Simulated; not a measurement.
Cu Kα1 powder pattern (kinematic, no thermal factors).
| 2θ (°) | relative intensity |
| --- | --- |
| 15.14 | 82 |
| 15.37 | 76 |
| 15.65 | 48 |
| 15.70 | 69 |
| 15.70 | 81 |
| 16.23 | 62 |
| 21.28 | 74 |
| 22.47 | 100 |
| 22.78 | 95 |
| 25.98 | 33 |
| 26.65 | 25 |
| 26.74 | 39 |
| 26.92 | 26 |
| 27.01 | 5 |
| 27.05 | 21 |
| 27.50 | 25 |
| 27.55 | 2 |
| 27.63 | 2 |
| 27.94 | 15 |
| 28.00 | 8 |
| 28.00 | 20 |
| 30.55 | 5 |
| 31.02 | 6 |
| 31.60 | 9 |
| 31.70 | 6 |
| 31.71 | 7 |
| 32.81 | 11 |
| 33.74 | 16 |
| 33.96 | 14 |
| 34.43 | 3 |
| 34.54 | 13 |
| 35.30 | 9 |
| 35.52 | 10 |
| 35.92 | 8 |
| 35.93 | 3 |
| 36.08 | 8 |
| 36.34 | 4 |
| 36.37 | 13 |
| 36.74 | 8 |
| 37.64 | 7 |
| 40.16 | 1 |
| 40.44 | 2 |
| 40.96 | 4 |
| 41.58 | 2 |
| 41.62 | 6 |
| 41.85 | 1 |
| 41.93 | 5 |
| 41.94 | 1 |
| 41.96 | 3 |
| 42.02 | 3 |
| 42.51 | 1 |
| 42.68 | 3 |
| 42.69 | 6 |
| 42.75 | 8 |
| 43.01 | 2 |
| 43.27 | 3 |
| 43.33 | 6 |
| 43.66 | 2 |
| 43.66 | 5 |
| 43.71 | 2 |
| 45.86 | 2 |
| 46.40 | 7 |
| 46.52 | 3 |
| 46.56 | 15 |
| 47.00 | 1 |
| 47.30 | 9 |
| 47.82 | 1 |
| 48.21 | 6 |
| 48.38 | 6 |
| 48.39 | 9 |
| 48.54 | 2 |
| 48.74 | 7 |
| 49.04 | 2 |
| 49.48 | 3 |
| 49.59 | 8 |
| 49.97 | 4 |
| 50.12 | 7 |
| 50.13 | 3 |
| 50.31 | 4 |
| 50.98 | 1 |
| 51.44 | 3 |
| 51.49 | 1 |
| 51.79 | 2 |
| 51.85 | 2 |
| 52.14 | 1 |
| 52.36 | 1 |
| 52.62 | 2 |
| 53.06 | 3 |
| 53.37 | 2 |
| 53.44 | 1 |
| 53.85 | 3 |
| 53.92 | 2 |
| 54.13 | 2 |
| 54.14 | 2 |
| 54.39 | 4 |
| 54.90 | 3 |
| 55.10 | 2 |
| 55.70 | 4 |
| 55.94 | 2 |
| 56.52 | 2 |
| 56.59 | 1 |
| 56.73 | 2 |
| 56.78 | 2 |
| 56.83 | 2 |
| 56.88 | 6 |
| 56.94 | 2 |
| 57.05 | 3 |
| 58.11 | 2 |
| 58.35 | 1 |
| 58.49 | 2 |
| 58.50 | 1 |
| 58.97 | 1 |
| 59.12 | 2 |
| 59.33 | 1 |
| 59.46 | 1 |
| 59.68 | 3 |
| 59.70 | 3 |
| 61.04 | 2 |
| 61.05 | 2 |
| 62.25 | 1 |
| 62.32 | 2 |
| 63.89 | 1 |
| 66.31 | 1 |
| 67.98 | 1 |
| 68.06 | 1 |
| 68.72 | 2 |
| 68.77 | 1 |
| 68.84 | 1 |
| 69.18 | 2 |
| 70.72 | 1 |
| 71.21 | 1 |
| 71.35 | 1 |
| 71.53 | 1 |
| 72.16 | 1 |
| 72.65 | 2 |
| 73.35 | 2 |
| 73.73 | 2 |
| 74.48 | 1 |
| 74.60 | 1 |
| 75.11 | 2 |
| 75.38 | 1 |
| 76.78 | 1 |
| 81.07 | 1 |
| 84.78 | 2 |
| 85.37 | 1 |
| 85.75 | 2 |
| 86.73 | 1 |
| 87.20 | 2 |
| 87.22 | 1 |
| 88.75 | 1 |
| 89.30 | 3 |

The pattern is computed from a structure relaxed with the program, DFT PBE, scalar-relativistic, plane waves, PAW. No spin polarisation. Its elements are B, H, Li.

Problem. Give the structure.

Solution. LiBH$_{4}$.
Space group P1 (No. 1). a = 6.835 Å, b = 6.896 Å, c = 6.907 Å, α = 109.98°, β = 105.13°, γ = 110.68°
```
atom  site  symmetry       x       y       z
  Li    1a         1  0.7609  0.7505  0.7618
  Li    1a         1  0.0634  0.3290  0.9856
  Li    1a         1  0.3281  0.9931  0.0756
  Li    1a         1  0.0075  0.1202  0.3620
   B    1a         1  0.6433  0.9705  0.0287
   B    1a         1  0.9908  0.6213  0.9618
   B    1a         1  0.3468  0.3596  0.3292
   B    1a         1  0.9835  0.0078  0.6425
   H    1a         1  0.5574  0.7575  0.9078
   H    1a         1  0.8449  0.5116  0.7629
   H    1a         1  0.5381  0.5309  0.4510
   H    1a         1  0.8252  0.0239  0.6872
   H    1a         1  0.8445  0.0750  0.0575
   H    1a         1  0.9282  0.5231  0.0690
   H    1a         1  0.1976  0.4145  0.3485
   H    1a         1  0.1374  0.2068  0.7045
   H    1a         1  0.5381  0.0506  0.9386
   H    1a         1  0.1759  0.6358  0.9628
   H    1a         1  0.3283  0.2955  0.1324
   H    1a         1  0.0684  0.9183  0.7397
   H    1a         1  0.6431  0.0052  0.2157
   H    1a         1  0.0168  0.8208  0.0596
   H    1a         1  0.3306  0.2006  0.3783
   H    1a         1  0.9010  0.8779  0.4375
```

A pattern alone doesn't exclude other cells with like lines; this is the one computed.

The cell was found from a structure generator's guess, not taken from experiment.

Wall time of the runs with 24 atoms in the input, where recorded: PBE cell relaxation, 2.5 min; PBE single point, 7 min. They ran on one thread of Arm Neoverse V1. Launch command: `dft run input.yaml --threads 1 --pin off --max-ram 2560MiB --backend cpu --events-out ev --progress --plain --runs-dir out`. The times give a sense of scale, and aren't a controlled comparison. The hosts were shared with other jobs. The program was a development build.
